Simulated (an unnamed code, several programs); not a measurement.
AgRhO2 (3R delafossite), relaxed with r2SCAN in the unnamed code (plane waves, PAW): the symmetry is R-3m (No. 166, trigonal); a = 3.074 Å, c = 18.686 Å in the conventional setting, 12.75 Å³ an atom. Around Ag lie 2 O at 2.10 Å; around Rh lie 6 O at 2.04 Å; around O lie 3 Rh at 2.04 Å and 1 Ag at 2.10 Å. The cell was then scaled with its shape and fractional coordinates held, which makes it stiffer than a relaxed compression. All values are calculated for a non-magnetic cell, which may be hypothetical.

| V (Å³/atom) | E (meV/atom) |
| --- | --- |
| 11.982 | 29.48 |
| 12.747 | 0.00 |
| 13.130 | 6.18 |
| 13.512 | 23.34 |

(1) Pass a cubic E = c₀ + c₁u + c₂u² + c₃u³, with u = V − 12.843 Å³, through these points.

(2) Where is the minimum, and what bulk modulus follows?

(3) Predict the energy and the pressure at the withheld volume, 12.365 Å³.

Answers

(1) c₀ = 0.39, c₁ = +8.294, c₂ = 43.247, c₃ = -6.5327 (meV and Å³).

(2) dE/du = 0 at u = -0.094, so V₀ = 12.75 Å³. B = V₀ d²E/dV² = 12.75 × (2c₂ + 6c₃u) = 12.75 × 90.173 = 1150 meV/Å³, and 1 meV/Å³ is 0.16022 GPa: 184 GPa. A third-order Birch-Murnaghan fit to all five points gives 12.75 Å³ and 183 GPa.

(3) With u = -0.478: E ≈ 7.02 meV and P = −dE/dV ≈ +6.01 GPa. The run gives 6.93 meV and, from its stress, +5.98 GPa.

Cost: 5 of the runs behind this (r2SCAN single point; inputs of 4 atoms) took 6.1 to 6.5 s of wall time each (median 6.5 s), on 2 threads of Arm Neoverse V1. Launch command: `dft run input.yaml --threads 2 --pin off --max-ram 2764MiB --backend cpu --events-out ev --progress --plain --runs-dir out`. The hosts were shared with other jobs. The unnamed code was a development build.
